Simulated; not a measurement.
TiSe: from a first guess to the relaxed zincblende type

First guess:

```
CELL_PARAMETERS angstrom
0.00000 2.91589 2.91589
2.91589 0.00000 2.91589
2.91589 2.91589 0.00000
ATOMIC_POSITIONS crystal
Ti 0.00000 0.00000 0.00000
Se 0.25000 0.25000 0.25000
```

Computed with DFT, PBE, PAW with the program's default frozen-core files, scalar-relativistic.

Cell and atoms relax within the symmetry of the start on a 11×11×11 k mesh with 0.03 eV Fermi–Dirac smearing.

The start is built from a prototype, known or not as a phase of this compound; the cutoff is 420 eV.

Question: What is the pressure of the first guess?

Answer: -2.68 GPa.

Question: What does it relax to?

Answer: a = 5.754 Å, b = 5.754 Å, c = 5.754 Å, α = 90.00°, β = 90.00°, γ = 90.00° (conventional cell), 23.81 Å³ per atom:
```cif
data_structure
_symmetry_space_group_name_H-M 'F-43m'
_symmetry_Int_Tables_number 216
_cell_length_a 5.7536
_cell_length_b 5.7536
_cell_length_c 5.7536
_cell_angle_alpha 90.000
_cell_angle_beta 90.000
_cell_angle_gamma 90.000
_cell_volume 190.47
loop_
_atom_site_label
_atom_site_type_symbol
_atom_site_symmetry_multiplicity
_atom_site_Wyckoff_symbol
_atom_site_fract_x
_atom_site_fract_y
_atom_site_fract_z
_atom_site_occupancy
Ti1 Ti 4 a 0.00000 0.00000 0.00000 1
Se1 Se 4 d 0.25000 0.25000 0.75000 1
```

Question: How much energy does the relaxation release?

Answer: 9 meV/atom.

Run time: the run behind this (2 atoms in its input) needed 26 s on one thread (processor not recorded). Command: `dft run input.yaml --threads 1 --pin off --max-ram 2048MiB --backend cpu --events-out ev --progress --plain --runs-dir out`. The program was a development build.
